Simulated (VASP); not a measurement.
The system is Al6Ir.

```
CELL_PARAMETERS angstrom
-3.30130 3.30130 3.30130
3.30130 -3.30130 3.30130
3.30130 3.30130 -3.30130
ATOMIC_POSITIONS crystal
Al 0.00000 0.29155 0.29155
Al 0.00000 0.70845 0.70845
Al 0.29155 0.00000 0.29155
Al 0.70845 0.00000 0.70845
Al 0.29155 0.29155 0.00000
Al 0.70845 0.70845 0.00000
Ir 0.00000 0.00000 0.00000
```

The cell was built by a generator and needn't be a form met in nature.

* Program: VASP 6.6.1
* Task: relaxation of cell and atoms
* Functional: PBE
* Potentials or basis: VASP PAW PBE potentials, release 64 (Al, Ir)
* Cutoff: 520 eV
* k mesh: 4 × 4 × 4
* Occupations: gaussian, width 0.15 eV
* Spin: no spin polarisation

At the start: pressure 52.2 GPa; volume 20.56 Å³/atom.

Q: How do energy, volume and symmetry change on relaxing?

A: Over 8 steps the energy falls by 2032.3 meV/atom and the volume is 25.87 Å³/atom (+25.8 %); space group Im-3m (No. 229, to 0.05 Å).

The path:
| step | energy change (eV) | largest force (eV/Å) | pressure (GPa) | volume (Å³) |
| --- | --- | --- | --- | --- |
| 1 | 0.0000 | 15.3334 | 52.18 | 143.92 |
| 2 | 17.6936 | 22.2143 | 10.61 | 333.30 |
| 3 | -12.1379 | 4.4392 | -4.10 | 197.01 |
| 4 | -13.3565 | 3.0528 | -2.46 | 186.73 |
| 5 | -14.1023 | 0.1571 | 3.82 | 169.82 |
| 6 | -14.1214 | 0.7076 | 2.54 | 172.53 |
| 7 | -14.1228 | 0.5895 | 2.82 | 171.93 |
| 8 | -14.2261 | 0.0607 | -0.13 | 181.06 |

Final structure:
```cif
data_structure
_symmetry_space_group_name_H-M 'P 1'
_symmetry_Int_Tables_number 1
_cell_length_a 6.1728
_cell_length_b 6.1728
_cell_length_c 6.1728
_cell_angle_alpha 109.471
_cell_angle_beta 109.471
_cell_angle_gamma 109.471
_cell_volume 181.06
loop_
_atom_site_label
_atom_site_type_symbol
_atom_site_fract_x
_atom_site_fract_y
_atom_site_fract_z
_atom_site_occupancy
Al1 Al 0.00000 0.32890 0.32890 1
Al2 Al 0.00000 0.67110 0.67110 1
Al3 Al 0.32890 0.00000 0.32890 1
Al4 Al 0.67110 0.00000 0.67110 1
Al5 Al 0.32890 0.32890 0.00000 1
Al6 Al 0.67110 0.67110 0.00000 1
Ir1 Ir 0.00000 0.00000 0.00000 1
```

Caveat: the volume moved by over 15 % at a fixed basis, so the end points are rough.

Run time: the PBE cell relaxation behind this (7 atoms in its input) took 73 s of wall time on one MPI rank of Intel Xeon Platinum 8488C (Sapphire Rapids). The command was `mpirun -np 1 vasp_std > vasp.out`. The host was shared with other jobs, which can slow a run.
